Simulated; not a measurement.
# GeO2: phonons and Grüneisen parameters

Method: DFT PBEsol, frozen-core PAW, scalar-relativistic unless said.

### Step 1. The structure to begin with

It takes space group P4_2/mnm (No. 136, tetragonal). The conventional cell has a = 4.395 Å, b = 4.395 Å, c = 2.860 Å, α = 90.00°, β = 90.00°, γ = 90.00°. Around Ge (site symmetry mmm) lie 6 O at 1.87 to 1.91 Å. O (site symmetry m2m) is surrounded by 3 Ge at 1.87 to 1.91 Å.

As a file:

```
CELL_PARAMETERS angstrom
4.39500 0.00000 0.00000
0.00000 4.39500 0.00000
0.00000 0.00000 2.86000
ATOMIC_POSITIONS crystal
Ge 0.00000 0.00000 0.00000
Ge 0.50000 0.50000 0.50000
O 0.30700 0.30700 0.00000
O 0.19300 0.80700 0.50000
O 0.69300 0.69300 0.00000
O 0.80700 0.19300 0.50000
```

Cartesian axes are those of the input's lattice vectors. The structure comes from a database and needn't be the usual phase.

### Step 2. Cell and atoms relaxed, PAW

input.yaml

```yaml
crystal:
  lattice:
    - [4.395, 0.0, 0.0]
    - [0.0, 4.395, 0.0]
    - [0.0, 0.0, 2.86]
  atoms:
    - { symbol: Ge, position: [0.0, 0.0, 0.0] }
    - { symbol: Ge, position: [0.5, 0.5, 0.5] }
    - { symbol: O, position: [0.307, 0.307, 0.0] }
    - { symbol: O, position: [0.193, 0.807, 0.5] }
    - { symbol: O, position: [0.693, 0.693, 0.0] }
    - { symbol: O, position: [0.807, 0.193, 0.5] }
kpoints:
  mp_grid: { grid: [6, 6, 8] }
scf:
  occupations: { method: fermi_dirac, width: 0.08 }
hamiltonian:
  xc: pbesol
  pseudopotentials: { kind: paw }
relax:
  f_tol: 0.002
  max_steps: 80
  cell: {}
output:
  forces: true
  stress: true
```

Run with:

```
> dft run input.yaml --threads 2 --pin off --max-ram 6144MiB --backend cpu --events-out ev --progress --plain --runs-dir out
```

Q: Estimate wall time and peak memory on 2 threads of Intel Xeon 6975P-C (Granite Rapids), shared host.

About 11 s, with a peak of 0.42 GiB.
